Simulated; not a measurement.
Theory: DFT PBE, scalar-relativistic, plane waves, PAW. Settings: cutoff 420 eV, Γ-centred meshes spaced at most about 0.3 Å⁻¹ (2π included), Gaussian smearing. No spin polarisation.

All energies are static (0 K, no zero-point motion).

Compare these two cells of Si7Ge, each relaxed at this level.

A.

```xyz
8
Lattice="1.9452 1.1231 12.7040 -1.9452 1.1231 12.7040 0.0000 -2.2462 12.7040" Properties=species:S:1:pos:R:3 pbc="T T T"
Si    0.0000    0.0000   19.0551
Si    0.0000    0.0000    7.1328
Si    0.0000    0.0000   35.6885
Si    0.0000    0.0000    9.5032
Si    0.0000    0.0000   26.2457
Si    0.0000    0.0000   28.6082
Si    0.0000    0.0000   16.6854
Ge    0.0000    0.0000    0.0008
```

B.

```xyz
8
Lattice="5.5009 0.0000 0.0000 0.0000 5.5009 0.0000 0.0000 0.0000 5.5009" Properties=species:S:1:pos:R:3 pbc="T T T"
Si    0.0000    2.7505    2.7505
Si    4.1095    4.1095    1.3914
Si    2.7505    0.0000    2.7505
Si    2.7505    2.7505    0.0000
Si    4.1095    1.3914    4.1095
Si    1.3914    4.1095    4.1095
Si    1.3914    1.3914    1.3914
Ge    0.0000    0.0000    0.0000
```

**Question.** Which arrangement of the elements on these sites is preferred, and by what margin?

**Answer.** They are level within the accuracy (1 meV/atom apart, with B the lower in these runs). The two share one framework of sites and differ in which element sits where. A has Si and Ge ordered on diamond sites, space group R3m (No. 160), 20.8 Å³/atom and a gap of 0.55 eV on its mesh; B has Si and Ge ordered on diamond sites, space group P-43m (No. 215), 20.8 Å³/atom and a gap of 0.42 eV. Counting Si atoms around Ge (those within 1.25 times the shortest such distance or 1.15 times the sum of covalent radii, 1.27 where that leaves under three), A and B both have Ge 4. In A, Si on its first site has 4 Si at 2.37–2.38 Å; around Si on its second site lie 4 Si at 2.37–2.38 Å; Ge has 4 Si at 2.40–2.42 Å; 5 more sites not described. In B, Si on a site of symmetry -42m is surrounded by 4 Si at 2.37 Å; Si on a site of symmetry 3m is surrounded by 3 Si at 2.37 Å and 1 Ge at 2.41 Å; Ge has 4 Si at 2.41 Å. Origin: A, invented; B, reached from a Materials Project cell, among other starts.

Kohn–Sham gaps at this level usually fall short of measured ones. Cells relaxed within their symmetry can be saddle points.
